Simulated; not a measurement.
# Kick test of a cell of HfTe₂

The cell was found from a proposed guess, not taken from experiment.

These are results of DFT PBE, scalar-relativistic, plane waves, PAW, not measurements. Settings: cutoff 420 eV, Γ-centred mesh 12×12×6 on the computed 3-atom cell, Gaussian smearing of 0.10 eV; no spin polarisation.

The cell below (3 atoms, space group P-3m1 (No. 164)) is relaxed within its symmetry.

```
CELL_PARAMETERS angstrom
3.97718 0.00000 0.00000
-1.98859 3.44434 0.00000
0.00000 0.00000 7.22203
ATOMIC_POSITIONS crystal
Hf 0.00000 0.00000 0.00000
Te 0.66667 0.33333 0.75465
Te 0.33333 0.66667 0.24535
```

For the test a repeat of it with 6 atoms (edges 3.98, 3.98, 14.44 Å) was strained at random (σ = 1.5 % a component), the atoms were moved at random (σ = 0.10 Å), and all was relaxed again on a coarse 6×6×2 mesh (in the run’s order of axes) with 0.20 eV smearing, with no symmetry imposed.

No dispersion correction is applied, so the spacing and binding between layers, chains or molecules are poorly described. Spin–orbit coupling, which can matter for Hf and Te, is left out.

Q: What happens?

A: It returns, within 1 meV/atom of the unmoved cell on that mesh and with the same symmetry when read at 0.1 Å (P-1 at 0.01 Å, so small strains and shifts remain). So it is stable against the distortions that fit this cell and that this random move excites. Modes that don't fit the cell aren't tested.

Wall-clock times, where recorded: PBE single point (6 atoms), 14 s; PBE cell relaxation (2 runs, 3 to 6 atoms), 1.7 to 7.1 min each. They ran on one thread of Intel Xeon Platinum 8259CL (Skylake/Cascade Lake). Launch command: `dft run input.yaml --threads 1 --pin off --max-ram 2560MiB --backend cpu --events-out ev --progress --plain --runs-dir out`. Each time covers all that its run computed. The hosts were shared with other jobs. The program was a development build.
